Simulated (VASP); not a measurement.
The system is Al2Cu.

```
Al Cu
1.0
     3.96208    0.00000    0.00000
    -1.98104    3.43126    0.00000
     0.00000    0.00000    7.77863
Al Cu
4 2
Direct
  0.33333 0.66667 0.41722
  0.66667 0.33333 0.91722
  0.33333 0.66667 0.08278
  0.66667 0.33333 0.58278
  0.00000 0.00000 0.25000
  0.00000 0.00000 0.75000
```

The cell was built by a generator and needn't be a form met in nature.

- Program: VASP 6.6.1
- Task: relaxation of cell and atoms
- Functional: PBE
- Potentials or basis: VASP PAW PBE potentials, release 64 (Al, Cu)
- Cutoff: 600 eV
- k mesh: 12 × 12 × 6
- Occupations: gaussian, width 0.1 eV
- Spin: no spin polarisation

At the start: pressure 0.1 GPa; volume 17.62 Å³/atom.

Question: How do energy, volume and symmetry change on relaxing?

Answer: Over 53 steps the energy falls by 360.8 meV/atom and the volume is 14.77 Å³/atom (-16.2 %); space group P6_3/mmc (No. 194, to 0.05 Å).

The path:
```
step  energy change (eV)  largest force (eV/Å)  pressure (GPa)  volume (Å³)
   1              0.0000                0.1329            0.15       105.75
   3             -0.0045                0.0047           -0.01       106.25
   5             -0.0070                0.0120           -0.29       106.42
   7             -0.0101                0.0202           -0.24       106.68
   9             -0.0367                0.0826           -0.91       107.48
  11             -0.2849                0.9177           -1.24       106.95
  13             -0.1342                1.4049            0.29       106.46
  15              0.2043                2.4030            4.80       103.16
  17             -0.0966                1.5393            0.92       106.22
  19             -0.0981                1.5430            0.77       106.29
  21             -0.1012                1.5621            0.62       106.54
  23             -0.1092                1.5509            0.61       106.55
  25             -0.1442                1.5040            0.34       106.61
  27             -0.2740                1.3263           -0.52       106.85
  29             -0.6547                0.7283           -4.26       107.79
  31             -1.0068                0.1043           -7.20       106.87
  33              1.1613                1.7678            7.74        88.80
  35             -1.4844                1.2795           -0.26        93.56
  37             -1.8329                1.0894            5.21        83.58
  39             -2.0684                0.6183            0.33        87.93
  41             -2.1068                0.1249           -4.21        91.74
  43             -2.1556                0.1959           -0.78        88.97
  45             -2.1635                0.0335            0.43        88.09
  47             -2.1644                0.0351           -0.32        88.97
  49             -2.1648                0.0068           -0.02        88.60
  51             -2.1649                0.0108           -0.07        88.65
  53             -2.1650                0.0078            0.03        88.63
```

Final structure:
```
Al Cu
1.0
     2.89757    0.00000    0.00000
    -1.44878    2.50937    0.00000
     0.00000    0.00000   12.18918
Al Cu
4 2
Direct
  0.33333 0.66667 0.40842
  0.66667 0.33333 0.90842
  0.33333 0.66667 0.09158
  0.66667 0.33333 0.59158
  0.00000 0.00000 0.25000
  0.00000 0.00000 0.75000
```

Caveat: the volume moved by over 15 % at a fixed basis, so the end points are rough.

The PBE cell relaxation behind this (6 atoms in its input) took 66 min (wall time) on one MPI rank of Intel Xeon 6975P-C (Granite Rapids). The command was `mpirun -np 1 vasp_std > vasp.out`. The host was shared, so the time is rough.
